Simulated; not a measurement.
Crystal: CuO.

```
CELL_PARAMETERS angstrom
2.83633 0.00000 0.00000
-1.41816 2.45633 0.00000
0.00000 0.00000 2.76811
ATOMIC_POSITIONS crystal
Cu 0.00000 0.00000 0.00000
O 0.66667 0.33333 0.50000
```

Measurements of this composition are mostly on another form, of space group No. 15.

| Property | Result |
| --- | --- |
| Program | unnamed code |
| Task | relaxation of cell and atoms |
| Functional | r2SCAN |
| Potentials or basis | built-in PAW |
| Cutoff | 500 eV (not typed: the program's choice for these potentials) |
| k mesh | 11 × 11 × 10 |
| Occupations | fermi-dirac, width 0.05 eV |
| Spin | no spin polarisation |

At the start: volume 9.64 Å³/atom.

Problem. How do energy, volume and symmetry change on relaxing?

Solution. It ends after 7 steps and the volume is 9.30 Å³/atom (-3.6 %); space group P-6m2 (No. 187, to 0.05 Å).

The path:
```csv
step,energy change (eV),largest force (eV/Å),volume (Å³)
1,0.0000,0.0000,19.29
2,-0.0353,0.0000,18.98
3,-0.0414,0.0000,18.54
4,-0.0415,0.0000,18.60
5,-0.0407,0.0000,18.60
6,-0.0407,0.0000,18.60
7,-0.0407,0.0000,18.60
```

Final structure:
```
Cu O
1.0
     2.84342    0.00000    0.00000
    -1.42171    2.46248    0.00000
     0.00000    0.00000    2.65615
Cu O
1 1
Direct
  0.00000 0.00000 0.00000
  0.66667 0.33333 0.50000
```

Caveat: the plane-wave basis is chosen anew once the cell has moved, so the energies of steps on either side of that aren't comparable; an odd number of electrons without spin polarisation forces a metal; a magnetic or distorted state may lie lower; the run has no spin polarisation; the PAW data sets come from PBE, with cores solved anew for the run's functional, which leaves a small shift of forces and pressure.

Timing: the r2SCAN cell relaxation behind this (2 atoms in its input) took 28 s on 2 threads of Arm Neoverse V2, with a peak memory of 0.4 GiB. The command was `dft run input.yaml --threads 2 --pin off --max-ram 5632MiB --backend cpu --events-out ev --progress --plain --runs-dir out`. The host was shared, and the program was a development build.
